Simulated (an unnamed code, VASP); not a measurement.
**Two plane-wave programs on Cu2O**

```xyz
3
Lattice="0.0000 2.5847 2.5847 2.5847 0.0000 2.5847 2.5847 2.5847 0.0000" Properties=species:S:1:pos:R:3 pbc="T T T"
Cu    1.2923    1.2923    1.2923
Cu    3.8770    3.8770    3.8770
O     0.0000    0.0000    0.0000
```

The cell was built by a generator and needn't be a form met in nature.

Alike in both runs: task single point; functional PBE; k mesh 16 × 16 × 16; occupations gaussian, width 0.1 eV; no spin polarisation.

```csv
,VASP,unnamed code
version,VASP 6.6.1,unnamed code
potentials or method,"VASP PAW PBE potentials, release 64 (Cu, O)","scalar-relativistic, plane waves, PAW"
plane-wave cutoff (eV),520,420
valence electrons in the cell,28,44
```

VASP gave:

```
gap on the k mesh at the Fermi level (eV) : none
pressure (GPa)                            : 0.6
```

Estimate the unnamed code's values.

gap on the k mesh at the Fermi level (eV): none; pressure (GPa): 0.0.

A gap of «none» marks a metal or a gap that the smearing closes. With one functional, cell and mesh, what is left measures potentials, basis and numerics. The two sets of potentials don't hold the same shells in valence.

Caveats: the run has no spin polarisation; semilocal functionals often make such compounds metallic where correlation or magnetic order opens a gap, which also shifts bond lengths. With open d or f shells a metallic result of PBE can be an artefact of self-interaction; +U or a hybrid may open a gap.

Time and hardware:

|  | VASP | unnamed code |
| --- | --- | --- |
| wall time | not given | 34 s |
| run on | 1 core | 1 thread |
| processor | Intel Xeon Platinum 8488C (Sapphire Rapids) | Arm Neoverse V1 |
| launch command | `mpirun -np 1 vasp_std > vasp.out` | `dft run input.yaml --threads 1 --pin off --max-ram 2048MiB --backend cpu --events-out ev --progress --plain --runs-dir out` |

Each run was timed once on a shared host, so it is rough. A time includes anything else that the run computed. The unnamed code was a development build. These times show the scale of the cost.
